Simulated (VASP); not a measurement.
NiP:

```
Ni P
1.0
     0.00000    2.51726    2.51726
     2.51726    0.00000    2.51726
     2.51726    2.51726    0.00000
Ni P
1 1
Direct
  0.00000 0.00000 0.00000
  0.25000 0.25000 0.25000
```

The cell was built by a generator and needn't be a form met in nature.

- Program: VASP 6.6.1
- Task: relaxation of cell and atoms
- Functional: r2SCAN
- Potentials or basis: VASP PAW PBE potentials, release 64 (Ni, P)
- Cutoff: 600 eV
- k mesh: 9 × 9 × 9
- Occupations: gaussian, width 0.05 eV
- Spin: collinear spin, ferromagnetic start
- Starting moments: [1.0, 0.0] μB

At the start: pressure -3.0 GPa; volume 15.95 Å³/atom.

Q: Where does the relaxation end?

A: Over 3 steps the energy falls by 3.5 meV/atom and the volume is 15.58 Å³/atom (-2.3 %); space group F-43m (No. 216, to 0.05 Å); moment 0.00 μB per cell.

The path:
| step | energy change (eV) | largest force (eV/Å) | pressure (GPa) | volume (Å³) |
| --- | --- | --- | --- | --- |
| 1 | 0.0000 | 0.0000 | -2.99 | 31.90 |
| 2 | -0.0020 | 0.0000 | 2.67 | 30.55 |
| 3 | -0.0070 | 0.0000 | -0.03 | 31.16 |

Final structure:
```cif
data_structure
_symmetry_space_group_name_H-M 'P 1'
_symmetry_Int_Tables_number 1
_cell_length_a 3.5321
_cell_length_b 3.5321
_cell_length_c 3.5321
_cell_angle_alpha 60.000
_cell_angle_beta 60.000
_cell_angle_gamma 60.000
_cell_volume 31.16
loop_
_atom_site_label
_atom_site_type_symbol
_atom_site_fract_x
_atom_site_fract_y
_atom_site_fract_z
_atom_site_occupancy
Ni1 Ni 0.00000 0.00000 0.00000 1
P1 P 0.25000 0.25000 0.25000 1
```

Caveat: the PAW data sets were made with another functional, which shifts forces and pressure a little.

Run time: the r2SCAN cell relaxation behind this (2 atoms in its input) took 3.4 min of wall time on one MPI rank of Intel Xeon Platinum 8488C (Sapphire Rapids). Launch command: `mpirun -np 1 vasp_std > vasp.out`. The host was shared with other jobs.
